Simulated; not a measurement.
input.yaml

```yaml
crystal:
  lattice:
    - [0.0, 2.2498724596, 2.2498724596]
    - [2.2498724596, 0.0, 2.2498724596]
    - [2.2498724596, 2.2498724596, 0.0]
  atoms:
    - { symbol: Co, position: [0.0, 0.0, 0.0], spin: 1.7 }
    - { symbol: Co, position: [0.5, 0.5, 0.5], spin: -1.7 }
hamiltonian:
  xc: r2scan
  pseudopotentials:
    kind: paw
    paw:
      Co: "pseudopotentials/Co.paw"
basis:
  ecutwfc: 500
  fft_grid_basis: typed
kpoints:
  mp_grid: { grid: [20, 20, 20], shift: [0, 0, 0] }
magnetization:
  spin_polarized: true
scf:
  occupations: { method: fermi_dirac, width: 0.05 }
```

Terminal output

```
Engine: dft, x86_64-unknown-linux-gnu
Pseudopotentials: kind: paw
Pseudopotential: Co, paw, valence charge 17, recommended cutoff 500 eV (meta_gga) 
Functional definition: r2SCAN
  parameter k0 = 0.174
  parameter k1 = 0.065
  parameter a1 = 4.9479
  exchange = r2scan_x(k0 = k0, k1 = k1, a1 = a1)
  correlation = r2scan_c
Crystal: 2 atoms, lattice volume = 22.777 Å³
Basis set: ecut = 500 eV, 561 PW (Γ), exchange–correlation on 96×96×96 points (64 copies of the dense FFT grid, shifted against one another)
Bands: 23, of which v1, the nominal top of the filled ones, is band 17 counted from 1 (16 counted from 0)
Symmetry: 48 space group operations
Space group: Fm-3m (ITA 225), of the structure as read, at distance tolerance 2.8e-5 Å
Magnetic group: BNS 225.121 (UNI 1623), of the structure as read, at distance tolerance 2.8e-5 Å
k-points: 256 of 8000
Non-local potential: Co, projectors of the file, l = 0: 3, l = 1: 2, l = 2: 3, l = 3: 1
PAW form: soft (Blöchl's): semilocal exchange-correlation on the pseudo side does not see the compensation charge
PAW frozen core: Co, regenerated for the run's functional (the file was generated under x = pbe(κ = 0.804, μ = 0.2195149727645171), c = pbe(β = 0.06672455060314922))
PAW one-centre angular grid: Co, 590 points (default); XC on 160 Gauss nodes
Initial density: superposition of atomic densities (chi_scale 0.1, normalization cell)
Starting moments: Σ|m| = 3.4 μB on 2 of 2 sites
Starting magnetic order: antiferromagnet; a translation exchanges its spin sublattices: spin-degenerate at every k-point
Initial wavefunctions: pseudopotential atomic-orbital guess
Functional: x = r2scan, c = r2scan; τ floored in thin density (d = 2e-4 eV/Å³)
iter 1 solved again at ethr=2.60e-3 eV; its pass at ethr=3.10e-3 eV (dr2=8.82e-1 eV) is discarded
SCF iter   1: F=—  HF=-10258.334540 eV  |F-HF|=—  |Δ(HF+E_count)|=         —  Δρ=4.77e-2 (↑4.77e-2 ↓4.77e-2)  dr2=1.08e0  dr2_τ=1.22e-2  dr2_m=4.91e-2  M=0.000 μB ∫|m|=3.298 μB  β_m=0.30  ethr=2.60e-3  ⟨swp⟩=2.7  Hψ=34713  notcnv=0
Mixer restart at iter 1: flushing history
spin=Collinear: Kerker preconditioning applied to the charge; magnetization (m = ρ↑ − ρ↓) channel mixes plain (no charge-response kernel on spin).
...
SCF iter   3: F=—  HF=-10261.438641 eV  |F-HF|=—  |Δ(HF+E_count)|=   2.03e-2  Δρ=2.96e-3 (↑1.41e-3 ↓2.96e-3)  dr2=3.01e-4  dr2_τ=1.88e-5  dr2_m=9.84e-4  M=3.944 μB ∫|m|=4.205 μB  ethr=4.85e-6  ⟨swp⟩=1.2  Hψ=96268  notcnv=0
SCF iter   4: F=—  HF=-10261.438941 eV  |F-HF|=—  |Δ(HF+E_count)|=   3.00e-4  Δρ=1.28e-4 (↑3.45e-5 ↓1.28e-4)  dr2=3.33e-6  dr2_τ=4.55e-8  dr2_m=8.30e-7  M=3.943 μB ∫|m|=4.215 μB  ethr=2.94e-6  ⟨swp⟩=1.0  Hψ=67629  notcnv=0
WARN: the starting moments were not kept: 1 of 2 ended reversed and 1 kept their direction, counting a site from 0.1 of the cell's largest site moment. The largest reversed, site 0 (counted from 0, in the order of the report's site_moments_mub), started with +1.7 μB and closes at -2.0e0 μB in its sphere. The starting moments cancel, and the net magnetisation is 4.0e0 μB in size, over 0.1 of its absolute magnetisation of 4.2e0 μB. The SCF closed on another magnetic arrangement than the starting moments describe; that does not show which of the two is lower. This SCF took its magnetisation from a saved state (the deck's checkpoint.read, a session's seed or a resume), or from the single point or search that the run made first, and not from the starting moments. Where the run's atoms have moved since that state, how it is taken is a key of its own (checkpoint.density_extrapolation: follow_atoms, where typed, takes the whole of its magnetisation to them with its atoms, but for some exceptions; the density_extrapolation keyword of a session's seed is the same key). To be rid of a resumed run's state, run its deck in a fresh run directory. To be rid of the state of a single point that the run made first, give starting moments in the input or, where a deck that gives them still makes one, type scf.lower_state_search: off. To try another start, run it without that state.
SCF converged after 2 iterations
Magnetization: -3.9430 μB (15.0285 up, 18.9715 down)
Absolute magnetization: 4.2153 μB (∫|ρ↑−ρ↓|, with the PAW one-centre terms)
Spin contamination: 0.0777 ħ² per cell (⟨S²⟩ above its minimum at these occupations)
Per-site moments (μB) at R_I (Å): [(-2.0182312830123306, 0.928072389585), (-2.018166354476078, 0.928072389585)]
Free energy (F): -10261.438942 eV
Harris-Foulkes:  -10261.438942 eV  (|F-HF|=2.97e-8)
Internal energy: -10261.421831 eV  (E = F + TS)
E sigma→0 (E₀):  -10261.430387 eV
Entropy (-TS):   -0.017112 eV (-8.556 meV/atom)
Fermi energy:    18.168009 eV
--- Per-component energies (eV) ---
  E_band       = -573.350924
  E_kinetic    = 912.204624
  E_local      = -6003.469524  (includes V_loc(G=0)·N_el)
  E_nonlocal   = 920.879919
  E_hartree    = 2527.360437
  E_xc         = -314.847645
  E_vxc        = -459.311830  (∫ρ·V_xc dr)
  E_paw        = -3054.925602  (= ΣΔE_a)
  E_vpaw       = -1027.855233  (= ΣTr[D̂ρ^β])
  E_aug_tail   = 0.000073  (compensation charges beyond the density's cutoff)
  E_vtau       = 29.479510  (kinetic-family band-sum trace: ∫τ·v_τ [+ j·A + Jᵃ·Aᵃ] dr)
  E_ewald      = -5248.033701
  E_core_change = -0.590412  (= ΣΔE_core)
  E_smearing   = -0.017112  (= −TS)
  E_closure    = 0.000000  (closes the sum)
  Σ components = -10261.438942   (vs F -10261.438942, Δ=0.00e0)
--- Band table (eV; the first three rows and the last of 512) ---
  k-point 0 ↑: bands = ["-79.5134", "-79.3112", "-41.4907", "-41.4907", "-41.4907", "-41.0858", "-41.0858", "-41.0858", "8.3119", "14.0541", "14.0541", "15.1199", "15.1199", "15.1199", "19.8128", "19.8128", "19.8128", "19.9650", "19.9650", "31.3576", "31.5779", "31.5779", "31.5779"]
  k-point 1 ↑: bands = ["-79.5121", "-79.3124", "-41.4887", "-41.4883", "-41.4883", "-41.0890", "-41.0885", "-41.0885", "8.3764", "14.0770", "14.0770", "15.1057", "15.1510", "15.1510", "19.7869", "19.7937", "19.7937", "19.9076", "19.9076", "30.9440", "31.4720", "31.5692", "31.5692"]
  k-point 2 ↑: bands = ["-79.5082", "-79.3159", "-41.4830", "-41.4813", "-41.4813", "-41.0984", "-41.0963", "-41.0963", "8.5690", "14.1461", "14.1461", "15.0645", "15.2432", "15.2432", "19.7115", "19.7358", "19.7358", "19.7408", "19.7408", "29.6253", "31.5489", "31.5489", "31.6715"]
  k-point 255 ↓: bands = ["-82.6133", "-82.6130", "-44.7030", "-44.7030", "-44.4508", "-44.4507", "-44.2058", "-44.2058", "12.4991", "12.4991", "13.2117", "13.2117", "14.8928", "14.8929", "14.9436", "14.9437", "15.6419", "15.6419", "19.5807", "19.5807", "22.2393", "22.2393", "35.5466"]
```

Command:

```sh
dft run input.yaml --threads 1 --pin off --max-ram 3584MiB --backend cpu --events-out ev --progress --plain --runs-dir out
```

On 1 thread of Intel(R) Xeon(R) Platinum 8259CL CPU @ 2.50GHz (Skylake/Cascade Lake) (shared host) this took about 810 s of wall time and 810 s of CPU time.
